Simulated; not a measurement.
The elements of this relaxed trial crystal are hidden behind letters.

```
lattice vectors (Å)
   1.4015    0.8092   11.5406
  -1.4015    0.8092   11.5406
   0.0000   -1.6183   11.5406
fractional positions
X 0.2044 0.2044 0.2044
X 0.7956 0.7956 0.7956
Z 0.3953 0.3953 0.3953
Z 0.0000 0.0000 0.0000
Z 0.6047 0.6047 0.6047
```

Theory: DFT PBE, scalar-relativistic, plane waves, PAW. Settings of the last relaxation (5-atom cell): 420 eV, 18×18×18 k points, Gaussian smearing of 0.10 eV, no spin polarisation.

* Space group: R-3m (No. 166)
* Conventional cell: a = 2.803 Å, c = 34.622 Å
* Volume per atom: 15.70 Å³
* Density: 14.06 g/cm³
* Energy over the elements: +0.16 eV/atom
* Gap on the 18×18×18 mesh of the 5-atom cell: 0 eV (a metal)

Energies are uncorrected and count from the elements' standard states at the same level.

Question: X is a d-block element of period 6 and Z is a d-block element of period 5. Which elements are they?

Answer: X = Ta, Z = Ru, so the formula is Ta2Ru3. Density times volume gives a mean mass of 14.06 × 15.70/1.6605 = 132.9 u per atom, and this set has 133.0 u. Around Ta lie 6 Ta at 2.80 Å, 3 Ru at 2.83 Å and 3 Ta at 3.07 Å; around Ru on a site of symmetry 3m lie 9 Ru at 2.69–2.80 Å and 3 Ta at 2.83 Å; around Ru on a site of symmetry -3m lie 12 Ru at 2.69–2.80 Å. Other sets within the hints have nearly the same mass, so mass alone doesn't settle it; this one was computed.

Spin–orbit coupling, which can matter for Ta, is left out. A structure relaxed within its symmetry needn't be a true minimum.

Wall times with 5 atoms in the input, where recorded: PBE single point (2 runs), 7.2 to 25 s each; PBE cell relaxation (2 runs), 57 s to 11 min each. They ran on 4 threads of AMD EPYC (Zen 3). Launch command: `dft run input.yaml --threads 4 --pin off --max-ram 8192MiB --backend cpu --events-out ev --progress --plain --runs-dir out`. The times give a sense of scale, and aren't a controlled comparison. The hosts were shared, so the times are rough. The program was a development build.
